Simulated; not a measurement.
Calculation for TlF: DFT, PBEsol, all-electron LAPW, scalar-relativistic.

The base volume is that of a database entry, with shape and atoms relaxed on PAW files at held volume, so it needn't be at zero pressure; the structure needn't be the stable phase, at rest or compressed.

Command: `dft run input.yaml --threads 1 --pin off --max-ram 2048MiB --backend cpu --events-out ev --progress --plain --runs-dir out` It took 18 s on 1 thread of INTEL(R) XEON(R) PLATINUM 8581C CPU @ 2.10GHz (Emerald Rapids) (shared host), peak memory 0.47 GiB.

```yaml
crystal:
  lattice:
    - [-1.9840973926, 1.9840973926, 2.8120075275]
    - [1.9840973926, -1.9840973926, 2.8120075275]
    - [1.9840973926, 1.9840973926, -2.8120075275]
  atoms:
    - { symbol: Tl, position: [0.0, 0.0, 0.0] }
    - { symbol: F, position: [0.5, 0.5, 0.0] }
kpoints:
  mp_grid: { grid: [10, 10, 10] }
  band_path:
    path:
      - [0.0, 0.0, 0.0]
      - [0.0, 0.0, 0.5]
      - [0.25, 0.25, 0.25]
      - [0.0, 0.5, 0.0]
      - [0.0, 0.0, 0.0]
      - [0.5, 0.5, -0.5]
      - [0.3744609248, 0.6255390752, -0.3744609248]
      - [-0.3744609248, 0.3744609248, 0.3744609248]
      - [0.0, 0.0, 0.0]
    npoints: 14
scf:
  occupations: { method: fermi_dirac, width: 0.03 }
hamiltonian:
  xc: pbesol
  pseudopotentials: { kind: all_electron, lapw: { basis_error: 0.001 } }
output:
  forces: true
  stress: true
  eigenvalues: true
  populations: true
```

Output:

```
Tl: projections on atomic orbitals take those of the free atom 1s2 2s2 2p6 3s2 3p6 3d10 4s2 4p6 4d10 4f14 5s2 5p6 5d10 6s2 6p1, of charge +0.00 (hamiltonian.pseudopotentials.projection_atoms)
F: projections on atomic orbitals take those of the free atom 1s2 2s2 2p5, of charge +0.00 (hamiltonian.pseudopotentials.projection_atoms)
LAPW: plane waves up to 7.499 Å⁻¹, error target 1.0e-3 eV per atom; small_component_spin mean_spin; F in spheres of 1.267 Å, 7 of its electrons in bands, Dirac shells []; Tl in spheres of 1.539 Å, 35 of its electrons in bands, Dirac shells [] (how accurate: hamiltonian.pseudopotentials.lapw.basis_error, Limitations)
Engine: dft
Pseudopotentials: kind: all_electron
Pseudopotential: Tl, LAPW, valence charge 35, lapw/all_electron/scalar/gaussian/Tl, Koelling and Harmon's equation, gaussian nucleus
Pseudopotential: F, LAPW, valence charge 7, lapw/all_electron/scalar/gaussian/F, Koelling and Harmon's equation, gaussian nucleus
Functional definition: PBEsol
  exchange = pbesol_x
  correlation = pbesol_c
Crystal: 2 atoms, lattice volume = 44.279 Å³
Basis set: ecut = 214.262854333401 eV, 331 PW (Γ), exchange–correlation at level 2
Bands: 26, of which v1, the nominal top of the filled ones, is band 21 counted from 1 (20 counted from 0)
Symmetry: 16 space group operations
Space group: I4/mmm (ITA 139), of the structure as read, at distance tolerance 3.5e-5 Å
k-points: 102 of 1000
Non-local potential: Tl, projectors of the file, none
Non-local potential: F, projectors of the file, none
Initial density: superposition of atomic densities (chi_scale 0.1, normalization cell, long waves kept (reshape's long-wave potential 0.01 eV rms))
Initial wavefunctions: plane waves of lowest kinetic energy (no species holds an atomic orbital)
Functional: x = pbesol(κ = 0.804, μ = 0.12345679012345678), c = pbesol(β = 0.046)
iter 1 solved again at ethr=2.73e-3 eV; its pass at ethr=1.00e-1 eV (dr2=1.15e0 eV) is discarded
SCF iter   1: F=—  HF=-553340.300072 eV  |F-HF|=—  |Δ(HF+E_count)|=         —  Δρ=3.72e-2  dr2=1.15e0  ethr=2.73e-3  ⟨swp⟩=2.0  Hψ=16386  notcnv=0
preconditioner: auto → none  [insulator: Δε(μ)=3.218 eV  Ē_g=17.117 eV  σ=0.030 eV  W_gap=1.00  n_scr=14 (ndim 8)  ℏωp=25.0 eV  f_vac=0.121  D(μ)=0.00/eV (n_scr^D=0)  ε∞_Penn≈3.1]
iter 2 solved again at ethr=2.26e-4 eV; its pass at ethr=2.73e-3 eV (dr2=9.50e-2 eV) is discarded
SCF iter   2: F=—  HF=-553339.643530 eV  |F-HF|=—  |Δ(HF+E_count)|=   6.57e-1  Δρ=1.24e-2  dr2=9.50e-2  ethr=2.26e-4  ⟨swp⟩=2.0  Hψ=14442  notcnv=0
SCF iter   3: F=—  HF=-553339.106713 eV  |F-HF|=—  |Δ(HF+E_count)|=   5.37e-1  Δρ=1.02e-2  dr2=8.90e-2  ethr=2.26e-4  ⟨swp⟩=3.0  Hψ=8851  notcnv=0
SCF iter   4: F=—  HF=-553339.093170 eV  |F-HF|=—  |Δ(HF+E_count)|=   1.35e-2  Δρ=5.00e-3  dr2=1.98e-2  ethr=2.12e-4  ⟨swp⟩=2.6  Hψ=7572  notcnv=0
SCF iter   5: F=—  HF=-553339.074236 eV  |F-HF|=—  |Δ(HF+E_count)|=   1.89e-2  Δρ=1.88e-3  dr2=2.81e-3  ethr=4.73e-5  ⟨swp⟩=2.0  Hψ=8183  notcnv=0
SCF iter   6: F=—  HF=-553339.071056 eV  |F-HF|=—  |Δ(HF+E_count)|=   3.18e-3  Δρ=3.08e-4  dr2=7.44e-5  ethr=6.70e-6  ⟨swp⟩=2.1  Hψ=7754  notcnv=0
SCF iter   7: F=—  HF=-553339.070962 eV  |F-HF|=—  |Δ(HF+E_count)|=   9.44e-5  Δρ=6.56e-5  dr2=3.47e-6  ethr=1.77e-7  ⟨swp⟩=2.1  Hψ=7727  notcnv=0
SCF iter   8: F=—  HF=-553339.070962 eV  |F-HF|=—  |Δ(HF+E_count)|=   9.28e-8  Δρ=1.53e-5  dr2=1.94e-7  ethr=8.26e-9  ⟨swp⟩=2.1  Hψ=7722  notcnv=0
SCF iter   9: F=-553339.070962 eV  HF=-553339.070962 eV  |F-HF|=4.66e-10  |Δ(HF+E_count)|=   1.82e-7  Δρ=7.34e-7  dr2=1.57e-10  ethr=4.62e-10  ⟨swp⟩=2.2  Hψ=7729  notcnv=0
SCF 1 converged in 9 iterations: F = -553339.070962 eV  dr2 = 1.57e-10
NSCF: frozen V_eff on 113 k-points
SCF converged after 9 iterations
Free energy (F): -553339.070962 eV
Harris-Foulkes:  -553339.070962 eV  (|F-HF|=4.66e-10)
Internal energy: -553339.070962 eV  (E = F + TS)
E sigma→0 (E₀):  -553339.070962 eV
Fermi energy:    9.415748 eV
--- Per-component energies (eV) ---
  E_band       = -1981.075076
  E_kinetic    = 635020.098781
  E_xc         = -10480.921449
  E_electrostatic = -1177878.248294  (all electrons and nuclei)
  E_smearing   = -0.000000  (= −TS)
  E_closure    = 0.000000  (closes the sum)
  E_atoms      = -553331.278552  (free atoms, spherical and without spin; not in F)
  Σ components = -553339.070962   (vs F -553339.070962, Δ=0.00e0)
  Basis errors (estimates in eV, not in F): energy 3.5e-4 per atom: plane waves 3.4e-4 (1.7e-4 summed), levels above the bands 8.5e-177, relativity 7.5e-9, radial functions 1.4e-5, core shells 1.7e-7; eigenvalues (radial functions only) 1.5e-4; not estimated: angular momenta, meshes, grids; target (lapw.basis_error) 1.0e-3; muffin-tin radii F 1.267 Å, Tl 1.539 Å
--- Forces (eV/Å), atoms counted from 1 ---
  atom   1  Tl     0.00000000     0.00000000     0.00000000
  atom   2  F      0.00000000     0.00000000     0.00000000
  max |Σ_I F_I| component: 1.18e-30 eV/Å
--- Stress (GPa, compression-positive) ---
       -1.619322       0.000000       0.000000
        0.000000      -1.619322       0.000000
        0.000000       0.000000      -1.681155
  P = ⅓ Tr σ = -1.6399 GPa (-16.399 kbar)
--- Band table (eV; the first three rows and the last of 102) ---
  k-point 0: bands = ["-116.1839", "-99.5070", "-99.5035", "-99.5035", "-99.5034", "-99.5007", "-99.5006", "-99.5006", "-61.3778", "-61.3768", "-61.3768", "-12.3418", "-0.9789", "-0.9783", "-0.9783", "-0.8691", "-0.8664", "3.5569", "6.0208", "6.0208", "6.0267", "18.0690", "18.0964", "18.0964", "20.5227", "21.4746"]
  k-point 1: bands = ["-116.1839", "-99.5070", "-99.5035", "-99.5035", "-99.5034", "-99.5007", "-99.5006", "-99.5006", "-61.3778", "-61.3768", "-61.3768", "-12.3334", "-0.9876", "-0.9631", "-0.9627", "-0.8916", "-0.8612", "3.5239", "5.9982", "6.0044", "6.3124", "16.7485", "17.4879", "17.5095", "19.5304", "22.4034"]
  k-point 2: bands = ["-116.1839", "-99.5070", "-99.5035", "-99.5035", "-99.5034", "-99.5007", "-99.5006", "-99.5006", "-61.3779", "-61.3770", "-61.3769", "-12.3138", "-1.0121", "-0.9302", "-0.9201", "-0.9198", "-0.8425", "3.5717", "5.9296", "5.9366", "6.8766", "14.6025", "16.5789", "16.5954", "18.5098", "23.8024"]
  k-point 101: bands = ["-116.1839", "-99.5070", "-99.5035", "-99.5035", "-99.5034", "-99.5007", "-99.5006", "-99.5006", "-61.3785", "-61.3771", "-61.3771", "-12.2786", "-1.0757", "-0.8562", "-0.7929", "-0.7929", "-0.7922", "4.9604", "5.6882", "5.6882", "5.9119", "12.3204", "15.4235", "15.4235", "17.2434", "21.6206"]
--- Löwdin populations: 2 sites ---
  site symbol       q [e]
     0     Tl     80.4844
     1      F      9.4855
  spilling = 0.000334 (of n_electrons = 90.000000)
```

populations.tsv:

```
# site	symbol	l	j	q
# orbitals = lowdin
# n_electrons = 90.000000
# spilling = 0.000334
# projection_atom_Tl: 1s2 2s2 2p6 3s2 3p6 3d10 4s2 4p6 4d10 4f14 5s2 5p6 5d10 6s2 6p1
# projection_atom_F: 1s2 2s2 2p5
0	Tl	0_1S	-	2.000000
0	Tl	0_2S	-	1.999995
0	Tl	0_3S	-	1.999940
0	Tl	0_4S	-	1.999425
0	Tl	0_5S	-	1.993226
0	Tl	0_6S	-	1.784451
0	Tl	1_2P	-	6.000000
0	Tl	1_3P	-	5.999999
0	Tl	1_4P	-	5.999960
0	Tl	1_5P	-	5.996651
0	Tl	1_6P	-	0.719696
0	Tl	2_3D	-	10.000000
0	Tl	2_4D	-	9.999997
0	Tl	2_5D	-	9.991107
0	Tl	3_4F	-	13.999998
1	F	0_1S	-	1.999431
1	F	0_2S	-	1.915989
1	F	1_2P	-	5.570103
```

Next run (volume at 0.85 of the series' base cell), as changes to the input before:

```diff
   lattice:
-    - [-1.9840973926, 1.9840973926, 2.8120075275]
-    - [1.9840973926, -1.9840973926, 2.8120075275]
-    - [1.9840973926, 1.9840973926, -2.8120075275]
+    - [-1.8802604596, 1.8802604596, 2.6614931384]
+    - [1.8802604596, -1.8802604596, 2.6614931384]
+    - [1.8802604596, 1.8802604596, -2.6614931384]
   atoms:
-      - [0.3744609248, 0.6255390752, -0.3744609248]
-      - [-0.3744609248, 0.3744609248, 0.3744609248]
+      - [0.374774355, 0.625225645, -0.374774355]
+      - [-0.374774355, 0.374774355, 0.374774355]
-    npoints: 14
+    npoints: 6
 scf:
```

Command: `dft run input.yaml --threads 1 --pin off --max-ram 2048MiB --backend cpu --events-out ev --progress --plain --runs-dir out` It took 15 s on 1 thread of INTEL(R) XEON(R) PLATINUM 8581C CPU @ 2.10GHz (Emerald Rapids) (shared host), peak memory 0.47 GiB.

Results part of the output:

```
SCF 1 converged in 8 iterations: F = -553339.007181 eV  dr2 = 2.51e-8
NSCF: frozen V_eff on 49 k-points
SCF converged after 8 iterations
Free energy (F): -553339.007181 eV
Harris-Foulkes:  -553339.007181 eV  (|F-HF|=8.57e-8)
Internal energy: -553339.007181 eV  (E = F + TS)
E sigma→0 (E₀):  -553339.007181 eV
Fermi energy:    12.147576 eV
--- Per-component energies (eV) ---
  E_band       = -1873.261188
  E_kinetic    = 635025.621431
  E_xc         = -10482.289710
  E_electrostatic = -1177882.338902  (all electrons and nuclei)
  E_smearing   = -0.000000  (= −TS)
  E_closure    = 0.000000  (closes the sum)
  E_atoms      = -553331.278552  (free atoms, spherical and without spin; not in F)
  Σ components = -553339.007181   (vs F -553339.007181, Δ=0.00e0)
  Basis errors (estimates in eV, not in F): energy 3.8e-4 per atom: plane waves 3.6e-4 (1.9e-4 summed), levels above the bands 2.1e-187, relativity 1.4e-8, radial functions 2.4e-5, core shells 7.3e-7; eigenvalues (radial functions only) 2.5e-5; not estimated: angular momenta, meshes, grids; target (lapw.basis_error) 1.0e-3; muffin-tin radii F 1.192 Å, Tl 1.467 Å
--- Forces (eV/Å), atoms counted from 1 ---
  atom   1  Tl     0.00000000     0.00000000     0.00000000
  atom   2  F      0.00000000     0.00000000    -0.00000000
  max |Σ_I F_I| component: 1.18e-30 eV/Å
--- Stress (GPa, compression-positive) ---
        5.951502       0.000000      -0.000000
        0.000000       5.951502       0.000000
       -0.000000       0.000000       5.872558
  P = ⅓ Tr σ = 5.9252 GPa (59.252 kbar)
--- Band table (eV; the first three rows and the last of 102) ---
  k-point 0: bands = ["-113.4663", "-96.7797", "-96.7746", "-96.7746", "-96.7746", "-96.7706", "-96.7706", "-96.7706", "-58.6639", "-58.6634", "-58.6634", "-10.4632", "1.6524", "1.6531", "1.6531", "1.8092", "1.8105", "5.8478", "7.9974", "7.9974", "8.0003", "22.1206", "22.1350", "22.1350", "23.2949", "24.9443"]
  k-point 1: bands = ["-113.4663", "-96.7797", "-96.7746", "-96.7746", "-96.7746", "-96.7706", "-96.7706", "-96.7706", "-58.6640", "-58.6636", "-58.6635", "-10.4480", "1.6368", "1.6761", "1.6767", "1.7598", "1.8209", "5.7244", "7.9734", "7.9764", "8.4571", "20.5553", "21.2823", "21.2931", "22.4563", "26.1518"]
  k-point 2: bands = ["-113.4662", "-96.7797", "-96.7746", "-96.7746", "-96.7746", "-96.7706", "-96.7706", "-96.7706", "-58.6642", "-58.6641", "-58.6637", "-10.4127", "1.5946", "1.6813", "1.7430", "1.7431", "1.8509", "5.6626", "7.8943", "7.8977", "9.3088", "17.9932", "20.1360", "20.1444", "21.4569", "28.1522"]
  k-point 101: bands = ["-113.4662", "-96.7797", "-96.7746", "-96.7746", "-96.7746", "-96.7706", "-96.7706", "-96.7706", "-58.6657", "-58.6642", "-58.6642", "-10.3528", "1.4848", "1.8578", "1.9304", "1.9546", "1.9546", "6.6433", "7.5733", "7.5733", "8.8434", "15.1392", "18.7802", "18.7802", "20.1988", "25.8832"]
--- Löwdin populations: 2 sites ---
  site symbol       q [e]
     0     Tl     80.5210
     1      F      9.4495
  spilling = 0.000327 (of n_electrons = 90.000000)
```

Next run (volume at 0.7 of the series' base cell), as changes to the input before:

```diff
   lattice:
-    - [-1.8802604596, 1.8802604596, 2.6614931384]
-    - [1.8802604596, -1.8802604596, 2.6614931384]
-    - [1.8802604596, 1.8802604596, -2.6614931384]
+    - [-1.7628627468, 1.7628627468, 2.4934662323]
+    - [1.7628627468, -1.7628627468, 2.4934662323]
+    - [1.7628627468, 1.7628627468, -2.4934662323]
   atoms:
-      - [0.374774355, 0.625225645, -0.374774355]
-      - [-0.374774355, 0.374774355, 0.374774355]
+      - [0.3749597152, 0.6250402848, -0.3749597152]
+      - [-0.3749597152, 0.3749597152, 0.3749597152]
```

Command: `dft run input.yaml --threads 1 --pin off --max-ram 2048MiB --backend cpu --events-out ev --progress --plain --runs-dir out` It took 19 s on 1 thread of INTEL(R) XEON(R) PLATINUM 8581C CPU @ 2.10GHz (Emerald Rapids), with other jobs on the host, peak memory 0.52 GiB.

Results part of the output:

```
SCF 1 converged in 8 iterations: F = -553338.410179 eV  dr2 = 3.01e-9
NSCF: frozen V_eff on 49 k-points
SCF converged after 8 iterations
Free energy (F): -553338.410179 eV
Harris-Foulkes:  -553338.410179 eV  (|F-HF|=9.78e-9)
Internal energy: -553338.410176 eV  (E = F + TS)
E sigma→0 (E₀):  -553338.410177 eV
Entropy (-TS):   -0.000002 eV (-0.001 meV/atom)
Fermi energy:    16.131661 eV
--- Per-component energies (eV) ---
  E_band       = -5253.044127
  E_kinetic    = 635036.192092
  E_xc         = -10484.601950
  E_electrostatic = -1177890.000318  (all electrons and nuclei)
  E_smearing   = -0.000002  (= −TS)
  E_closure    = 0.000000  (closes the sum)
  E_atoms      = -553331.278552  (free atoms, spherical and without spin; not in F)
  Σ components = -553338.410179   (vs F -553338.410179, Δ=0.00e0)
  Basis errors (estimates in eV, not in F): energy 3.8e-4 per atom: plane waves 3.5e-4 (1.8e-4 summed), levels above the bands 1.0e-201, relativity 1.6e-8, radial functions 2.6e-5, core shells 2.0e-8; eigenvalues (radial functions only) 3.5e-5; not estimated: angular momenta, meshes, grids; target (lapw.basis_error) 1.0e-3; muffin-tin radii F 1.115 Å, Tl 1.378 Å
--- Forces (eV/Å), atoms counted from 1 ---
  atom   1  Tl     0.00000000     0.00000000    -0.00000000
  atom   2  F      0.00000000     0.00000000    -0.00000000
  max |Σ_I F_I| component: 1.18e-30 eV/Å
--- Stress (GPa, compression-positive) ---
       26.257347       0.000000       0.000000
        0.000000      26.257347      -0.000000
        0.000000      -0.000000      26.221561
  P = ⅓ Tr σ = 26.2454 GPa (262.454 kbar)
--- Band table (eV; the first three rows and the last of 102) ---
  k-point 0: bands = ["-353.1433", "-353.1433", "-353.1433", "-353.1321", "-353.1321", "-109.6718", "-92.9644", "-92.9567", "-92.9567", "-92.9567", "-92.9505", "-92.9505", "-92.9505", "-54.8788", "-54.8787", "-54.8787", "-7.7815", "5.2836", "5.2838", "5.2838", "5.5234", "5.5238", "9.1964", "10.8826", "10.8826", "10.8833", "27.1351", "27.9450", "27.9484", "27.9484", "29.8869", "29.8870"]
  k-point 1: bands = ["-353.1433", "-353.1433", "-353.1433", "-353.1321", "-353.1321", "-109.6718", "-92.9644", "-92.9567", "-92.9567", "-92.9567", "-92.9505", "-92.9505", "-92.9505", "-54.8792", "-54.8790", "-54.8789", "-7.7520", "5.2538", "5.3194", "5.3196", "5.4057", "5.5427", "8.8860", "10.8624", "10.8631", "11.6666", "26.0152", "26.5144", "26.6340", "26.6363", "30.9765", "31.5799"]
  k-point 2: bands = ["-353.1433", "-353.1433", "-353.1433", "-353.1321", "-353.1321", "-109.6717", "-92.9644", "-92.9567", "-92.9567", "-92.9567", "-92.9505", "-92.9505", "-92.9505", "-54.8806", "-54.8796", "-54.8795", "-7.6841", "5.1758", "5.2195", "5.4247", "5.4248", "5.5934", "8.6832", "10.7793", "10.7800", "12.9525", "22.8682", "25.1650", "25.1668", "25.6358", "33.2356", "34.0899"]
  k-point 101: bands = ["-353.1433", "-353.1433", "-353.1433", "-353.1321", "-353.1321", "-109.6716", "-92.9644", "-92.9567", "-92.9567", "-92.9567", "-92.9505", "-92.9505", "-92.9505", "-54.8841", "-54.8810", "-54.8810", "-7.5777", "4.9759", "5.6752", "5.7283", "5.8036", "5.8036", "9.1053", "10.3264", "10.3264", "13.0192", "19.1982", "23.5788", "23.5788", "24.5034", "32.0763", "35.5854"]
--- Löwdin populations: 2 sites ---
  site symbol       q [e]
     0     Tl     80.5546
     1      F      9.4140
  spilling = 0.000349 (of n_electrons = 90.000000)
```

Next run (volume at 0.6 of the series' base cell), as changes to the input before:

```diff
   lattice:
-    - [-1.7628627468, 1.7628627468, 2.4934662323]
-    - [1.7628627468, -1.7628627468, 2.4934662323]
-    - [1.7628627468, 1.7628627468, -2.4934662323]
+    - [-1.6746169786, 1.6746169786, 2.3684418251]
+    - [1.6746169786, -1.6746169786, 2.3684418251]
+    - [1.6746169786, 1.6746169786, -2.3684418251]
   atoms:
-      - [0.3749597152, 0.6250402848, -0.3749597152]
-      - [-0.3749597152, 0.3749597152, 0.3749597152]
+      - [0.3749814461, 0.6250185539, -0.3749814461]
+      - [-0.3749814461, 0.3749814461, 0.3749814461]
```

Results part of the output:

```
SCF 1 converged in 7 iterations: F = -553337.302889 eV  dr2 = 1.72e-8
NSCF: frozen V_eff on 49 k-points
SCF converged after 7 iterations
Free energy (F): -553337.302889 eV
Harris-Foulkes:  -553337.302889 eV  (|F-HF|=4.82e-8)
Internal energy: -553337.302874 eV  (E = F + TS)
E sigma→0 (E₀):  -553337.302882 eV
Entropy (-TS):   -0.000015 eV (-0.008 meV/atom)
Fermi energy:    19.981137 eV
--- Per-component energies (eV) ---
  E_band       = -5077.034285
  E_kinetic    = 635048.628467
  E_xc         = -10487.066150
  E_electrostatic = -1177898.865190  (all electrons and nuclei)
  E_smearing   = -0.000015  (= −TS)
  E_closure    = 0.000000  (closes the sum)
  E_atoms      = -553331.278552  (free atoms, spherical and without spin; not in F)
  Σ components = -553337.302889   (vs F -553337.302889, Δ=0.00e0)
  Basis errors (estimates in eV, not in F): energy 3.6e-4 per atom: plane waves 3.4e-4 (1.8e-4 summed), levels above the bands 2.7e-213, relativity 2.9e-8, radial functions 3.0e-5, core shells 9.2e-8; eigenvalues (radial functions only) 3.2e-5; not estimated: angular momenta, meshes, grids; target (lapw.basis_error) 1.0e-3; muffin-tin radii F 1.057 Å, Tl 1.311 Å
--- Forces (eV/Å), atoms counted from 1 ---
  atom   1  Tl    -0.00000000    -0.00000000     0.00000000
  atom   2  F      0.00000000    -0.00000000    -0.00000000
  max |Σ_I F_I| component: 4.73e-30 eV/Å
--- Stress (GPa, compression-positive) ---
       57.686374      -0.000000      -0.000000
       -0.000000      57.686374      -0.000000
       -0.000000      -0.000000      57.656247
  P = ⅓ Tr σ = 57.6763 GPa (576.763 kbar)
--- Band table (eV; the first three rows and the last of 102) ---
  k-point 0: bands = ["-349.6096", "-349.6096", "-349.6096", "-349.5940", "-349.5939", "-106.1717", "-89.4352", "-89.4246", "-89.4246", "-89.4246", "-89.4161", "-89.4161", "-89.4161", "-51.3917", "-51.3917", "-51.3917", "-5.3005", "8.5903", "8.5905", "8.5905", "8.9251", "8.9253", "12.4565", "13.6266", "13.6266", "13.6269", "30.6431", "33.4714", "33.4733", "33.4733", "34.5381", "34.5382"]
  k-point 1: bands = ["-349.6096", "-349.6096", "-349.6096", "-349.5940", "-349.5939", "-106.1717", "-89.4352", "-89.4246", "-89.4246", "-89.4246", "-89.4161", "-89.4161", "-89.4161", "-51.3929", "-51.3922", "-51.3922", "-5.2524", "8.5430", "8.6355", "8.6357", "8.6957", "8.9535", "11.9147", "13.6191", "13.6195", "14.8167", "30.2175", "31.1756", "31.5916", "31.5928", "35.4972", "36.7878"]
  k-point 2: bands = ["-349.6096", "-349.6096", "-349.6096", "-349.5940", "-349.5939", "-106.1716", "-89.4352", "-89.4246", "-89.4246", "-89.4246", "-89.4161", "-89.4161", "-89.4161", "-51.3960", "-51.3935", "-51.3935", "-5.1430", "8.3301", "8.4203", "8.7763", "8.7764", "9.0285", "11.6546", "13.5505", "13.5509", "16.5060", "27.4829", "29.5346", "29.8457", "29.8467", "37.7418", "39.4429"]
  k-point 101: bands = ["-349.6096", "-349.6096", "-349.6096", "-349.5940", "-349.5939", "-106.1713", "-89.4352", "-89.4246", "-89.4246", "-89.4246", "-89.4161", "-89.4161", "-89.4161", "-51.4040", "-51.3969", "-51.3969", "-4.9850", "8.1101", "9.2293", "9.2440", "9.3701", "9.3701", "11.4630", "12.9502", "12.9502", "16.9584", "23.0352", "28.0949", "28.0949", "28.6409", "37.9828", "39.8916"]
--- Löwdin populations: 2 sites ---
  site symbol       q [e]
     0     Tl     80.5704
     1      F      9.3936
  spilling = 0.000401 (of n_electrons = 90.000000)
```

Spin–orbit coupling is left out, which matters for the heavy atoms.
